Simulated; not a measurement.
**Sc started on a Li site and a F vacancy, 3.47 Å apart on the ideal sites in rocksalt LiF, 63 atoms, charge +1**

All numbers come from an electronic-structure code (PAW, plane waves, no spin–orbit coupling) at the single k point (¼, ¼, ¼) without its symmetry partners. The atoms were relaxed with PBEsol in a fixed cell; other functionals are single points on those atoms unless said otherwise. The valence top and gap of the host come from its small cell on a dense mesh, with the band extrema sought between the mesh points, lined up by the mean potential, PBEsol gap 9.05 eV, HSE06 gap 11.54 eV. The charge correction uses an assumed dielectric constant of 9.0.

Cell: a = 8.015 Å, b = 8.015 Å, c = 8.015 Å, α = 90.00°, β = 90.00°, γ = 90.00°.

Nearest atoms after relaxation, from the placed atom (for vacancies from the middle of the vacant sites): F at 2.01 Å, F at 2.01 Å, F at 2.01 Å, F at 2.14 Å, F at 2.14 Å, F at 2.14 Å, Li at 2.81 Å, Li at 2.81 Å.

Chemical potentials μ are those of reference phases of the elements at zero temperature by the same functional (the usual solids, diamond for C, grey Sn, and the molecules H2, N2, O2, F2, Cl2, Br2 and S8).

```
functional  E(defect) − E(host) − Σ nμ + q·E_VBM (eV)  monopole (eV)  alignment (eV)  formation energy at E_F = VBM (eV)  moment (μB)                             wall time, shared host
    PBEsol                                       3.09           0.28            0.21                                3.58  0 (no spin)  67 s on 8 threads of Platinum 8259CL (relaxation)
     HSE06                                       1.80           0.28            0.22                                2.30  0 (no spin)              3 min on 8 threads of Platinum 8259CL
```

**Question.** How does the monopole term follow by hand for this cubic cell?

**Answer.** q²·α·e²/(4πε₀)/(2εL) with the Madelung constant α = 2.837 and e²/4πε₀ = 14.40 eV·Å: 1 × 2.837 × 14.40 / (2 × 9.0 × 8.015) = 0.28 eV.

HSE06 one-electron levels near the gap (the ten most localised at most), from the host's valence top, not corrected for the charge's images:

```
level (eV)  spin  filling  atoms sharing it  element of the atom with most weight
      7.47  both     2.00               8.4                                    Sc
      9.76  both     0.00               1.8                                    Sc
      9.76  both     0.00               1.8                                    Sc
      9.77  both     0.00               3.5                                    Sc
     11.57  both     0.00               1.9                                    Sc
     11.57  both     0.00               1.9                                    Sc
     11.80  both     0.00              27.3                                spread
```

All elements are taken at their own reference at once; growth conditions shift these energies, within the limits that competing phases set.

One k point and a cell of this size can leave errors of several tenths of an eV in such numbers.

Hardware used for the timed runs behind this: 8 threads of Intel Xeon Platinum 8259CL. The machines were shared, and the program was a development build.
